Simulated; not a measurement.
Computed with DFT PBE, scalar-relativistic, plane waves, PAW. All cells share a 420 eV cutoff and Γ-centred k meshes spaced at most about 0.3 Å⁻¹ (about 0.25 or finer for metals, 2π included). No spin polarisation.

All energies are static (0 K, no zero-point motion).

Question: Order these relaxed structures of In3F by energy, lowest first, with the energy over the lowest of them.
1.

```cif
data_structure
_symmetry_space_group_name_H-M 'Pm-3m'
_symmetry_Int_Tables_number 221
_cell_length_a 4.5448
_cell_length_b 4.5448
_cell_length_c 4.5448
_cell_angle_alpha 90.000
_cell_angle_beta 90.000
_cell_angle_gamma 90.000
_cell_volume 93.88
loop_
_atom_site_label
_atom_site_type_symbol
_atom_site_symmetry_multiplicity
_atom_site_Wyckoff_symbol
_atom_site_fract_x
_atom_site_fract_y
_atom_site_fract_z
_atom_site_occupancy
In1 In 3 c 0.00000 0.50000 0.50000 1
F1 F 1 a 0.00000 0.00000 0.00000 1
```

2.

```cif
data_structure
_symmetry_space_group_name_H-M 'R-3c:H'
_symmetry_Int_Tables_number 167
_cell_length_a 6.7358
_cell_length_b 6.7358
_cell_length_c 14.6265
_cell_angle_alpha 90.000
_cell_angle_beta 90.000
_cell_angle_gamma 120.000
_cell_volume 574.71
loop_
_atom_site_label
_atom_site_type_symbol
_atom_site_symmetry_multiplicity
_atom_site_Wyckoff_symbol
_atom_site_fract_x
_atom_site_fract_y
_atom_site_fract_z
_atom_site_occupancy
In1 In 18 e 0.29385 0.29385 0.25000 1
F1 F 6 b 0.33333 0.66667 0.16667 1
```

3.

```cif
data_structure
_symmetry_space_group_name_H-M 'I4/mmm'
_symmetry_Int_Tables_number 139
_cell_length_a 4.9604
_cell_length_b 4.9604
_cell_length_c 7.3215
_cell_angle_alpha 90.000
_cell_angle_beta 90.000
_cell_angle_gamma 90.000
_cell_volume 180.15
loop_
_atom_site_label
_atom_site_type_symbol
_atom_site_symmetry_multiplicity
_atom_site_Wyckoff_symbol
_atom_site_fract_x
_atom_site_fract_y
_atom_site_fract_z
_atom_site_occupancy
In1 In 2 b 0.50000 0.50000 0.00000 1
In2 In 4 d 0.50000 0.00000 0.25000 1
F1 F 2 a 0.00000 0.00000 0.00000 1
```

Answer: 2 (0 meV/atom), 3 (61 meV/atom), 1 (105 meV/atom). Forms: cell 2 R-3c; cell 3 I4/mmm; cell 1 Pm-3m. Counting In atoms around F (those within 1.25 times the shortest such distance or 1.15 times the sum of covalent radii; a plus sign parts nearer from farther groups; the shortest distance is added where it is long for a bond): cell 2 has F 6 from 2.7 Å; cell 3 has F 8+6 from 3.1 Å; cell 1 has F 12 from 3.2 Å. All come from invented guesses. The lowest form computed isn't among them: it has space group Im-3m (No. 229), 24.4 Å³/atom and lies 11 meV/atom below the best shown.

Cells relaxed within their symmetry can be saddle points. Some candidate types were left out of the draw beforehand, so a known form may be missing.
